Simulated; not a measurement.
The system is CoO.

```
Co O
1.0
     0.00000    2.34364    2.34364
     2.34364    0.00000    2.34364
     2.34364    2.34364    0.00000
Co O
1 1
Direct
  0.00000 0.00000 0.00000
  0.25000 0.25000 0.25000
```

Measurements of this composition are mostly on another form, of space group No. 225.

```yaml
Program: an electronic-structure code
Task: relaxation of cell and atoms
Functional: LDA
Potentials_or_basis: built-in PAW
Cutoff: "420 eV (not typed: the program's choice for these potentials)"
k_mesh: 10 × 10 × 10
Occupations: fermi-dirac, width 0.05 eV
Spin: collinear spin, ferromagnetic start
Starting_moments: "[2.0, 0.0] μB"
```

At the start: volume 12.87 Å³/atom.

Where does the relaxation end?

It ends after 8 steps and the volume is 9.83 Å³/atom (-23.6 %); space group F-43m (No. 216, to 0.05 Å); moment 1.62 μB per cell.

The path:
| step | energy change (eV) | largest force (eV/Å) | volume (Å³) |
| --- | --- | --- | --- |
| 1 | 0.0000 | 0.0000 | 25.75 |
| 2 | -0.3614 | 0.0000 | 23.03 |
| 3 | -0.5968 | 0.0000 | 19.73 |
| 4 | -0.5967 | 0.0000 | 19.76 |
| 5 | -0.5968 | 0.0000 | 19.75 |
| 6 | -0.5861 | 0.0000 | 19.75 |
| 7 | -0.5868 | 0.0000 | 19.66 |
| 8 | -0.5863 | 0.0000 | 19.66 |

Final structure:
```xyz
2
Lattice="0.0000 2.1422 2.1422 2.1422 0.0000 2.1422 2.1422 2.1422 0.0000" Properties=species:S:1:pos:R:3 pbc="T T T"
Co    0.0000    0.0000    0.0000
O     1.0711    1.0711    1.0711
```

Caveat: the volume moved by over 15 %; the plane-wave basis is chosen anew once the cell has moved, so the energies of steps on either side of that aren't comparable; the pressure holds a Pulay correction of +1.0 GPa for the finite cutoff; a cell with one magnetic atom can't hold antiferromagnetic order, which such compounds often take; the PAW data sets come from PBE, with cores solved anew for the run's functional, which leaves a small shift of forces and pressure.

Time and hardware: the LDA cell relaxation behind this (2 atoms in its input) needed 40 s of wall time on 2 threads of Intel Xeon at 2.7 GHz, with a peak memory of 0.36 GiB. Command: `dft run input.yaml --threads 2 --pin off --max-ram 5632MiB --backend cpu --events-out ev --progress --plain --runs-dir out`. The host was shared, and the program was a development build.
